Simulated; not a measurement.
The elements of this relaxed trial crystal are hidden behind letters.

```
lattice vectors (Å)
   3.0976    1.7884    2.4750
  -3.0976    1.7884    2.4750
   0.0000   -3.5768    2.4750
fractional positions
X 0.5000 0.5000 0.5000
Z 0.0000 0.7164 0.2836
Z 0.2836 0.0000 0.7164
Z 0.7164 0.2836 0.0000
Q 0.0000 0.0000 0.0000
```

Method: DFT PBE, scalar-relativistic, plane waves, PAW. The final run on the 5-atom cell used 420 eV, a Γ-centred 12×12×12 mesh, 0.10 eV smearing and no spin polarisation.

| Quantity | Value |
| --- | --- |
| Space group | R32 (No. 155) |
| Conventional cell | a = 6.195 Å, c = 7.425 Å |
| Volume per atom | 16.45 Å³ |
| Density | 3.30 g/cm³ |
| Energy over the elements | +0.26 eV/atom |
| Gap on the 12×12×12 mesh of the 5-atom cell | 0 eV (a metal) |

Energies are uncorrected and count from the elements' standard states at the same level.

**Question.** X is a d-block element of period 4, Z is a p-block element of period 3 and Q is a p-block element of period 2. Which elements are they?

**Answer.** X = Zn, Z = Si, Q = N, so the formula is ZnSi3N. Density times volume gives a mean mass of 3.30 × 16.45/1.6605 = 32.7 u per atom, and this set has 32.7 u. Around Zn lie 6 Si at 2.55 Å; around Si lie 1 N at 1.76 Å, 2 Si at 2.53 Å and 2 Zn at 2.55 Å; N is surrounded by 3 Si at 1.76 Å. Other sets within the hints have nearly the same mass, so mass alone doesn't settle it; this one was computed.

Symmetry constrained the relaxation, so the result can be a saddle point. Another cell of ZnSi3N relaxed alike, in R3m, lies 57 meV/atom lower, so this cell isn't the stable form at this level.

Wall-clock times with 5 atoms in the input, where recorded: PBE single point (3 runs), 6.2 to 23 s each; PBE cell relaxation (3 runs), 56 s to 2 min each. They ran on one thread of Intel Xeon at 2.7 GHz. Launch command: `dft run input.yaml --threads 1 --pin off --max-ram 2560MiB --backend cpu --events-out ev --progress --plain --runs-dir out`. The times give a sense of scale, and aren't a controlled comparison. The hosts were shared, and the program was a development build.
